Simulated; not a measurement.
Na2V2Te3: start and end of a relaxation

Recipe of this trial structure of Na2V2Te3: random cell by space group and Wyckoff sites (P4/mmm, No. 123). Lengths were set from tabulated atomic sizes, so they are only a guess.

POSCAR.start

```
Na V Te
1.0
     4.62872    0.00000    0.00000
     0.00000    4.62872    0.00000
     0.00000    0.00000    8.84744
Na V Te
2 2 3
Direct
  0.00000 0.50000 0.50000
  0.50000 0.00000 0.50000
  0.50000 0.50000 0.16553
  0.50000 0.50000 0.83447
  0.00000 0.50000 0.00000
  0.50000 0.00000 0.00000
  0.50000 0.50000 0.50000
```

The calculation used an electronic-structure code, DFT PBE, scalar-relativistic, plane waves, PAW. Cutoff 420 eV, Gaussian smearing, Γ-centred meshes. Cell and atoms relax first on a coarse mesh, the cell is then made exact in the group found at 0.06 to 0.08 Å, and last on a converged mesh; the steps can't lower the symmetry of their start. Collinear spin, starting moments V 2.0 (×2) μB; the moments died out early, so the last step has no spin.

POSCAR.end

```
Na V Te
1.0
     5.68310    0.00000    0.00000
     0.00000    5.68310    0.00000
     0.00000    0.00000    7.38111
Na V Te
2 2 3
Direct
  0.00000 0.50000 0.50000
  0.50000 0.00000 0.50000
  0.50000 0.50000 0.11849
  0.50000 0.50000 0.88151
  0.00000 0.50000 0.00000
  0.50000 0.00000 0.00000
  0.50000 0.50000 0.50000
```

The symmetry stays P4/mmm (No. 123). The volume per atom grows by 25.8 %, from 27.1 to 34.1 Å³. The shortest distance goes from 2.31 Å (Na–Te) to 1.75 Å (V–V). The ratio c/a of the conventional cell changes by a factor of 0.68.

For Na2V2Te3, the volume per atom is 34.06 Å³, the density is 3.70 g/cm³ and the energy over the elements is −0.10 eV/atom. The gap on the 6×6×4 mesh of the 7-atom cell is 0 eV (a metal).

Energies over the elements count from the elements' standard structures at the same level, with no fitted energy shifts.

The last run used Gaussian smearing of 0.10 eV. Spin–orbit coupling, which can matter for Te, is left out. The reference form of Te is held partly by dispersion forces, which this level lacks. Trial moments died out on the coarse mesh, so the last step has no spin; another magnetic start might hold. Symmetry constrained the relaxation, so the result can be a saddle point. Another cell of the same search, in P-3m1, lies 94 meV/atom lower, so this cell isn't the stable form at this level.

Run times: 3 of the runs behind this (PBE cell relaxation; inputs of 7 atoms) took 2.4 to 8.7 min of wall time each, on one thread of Arm Neoverse V1. Launch command: `dft run input.yaml --threads 1 --pin off --max-ram 2560MiB --backend cpu --events-out ev --progress --plain --runs-dir out`. The hosts were shared with other jobs. The program was a development build.
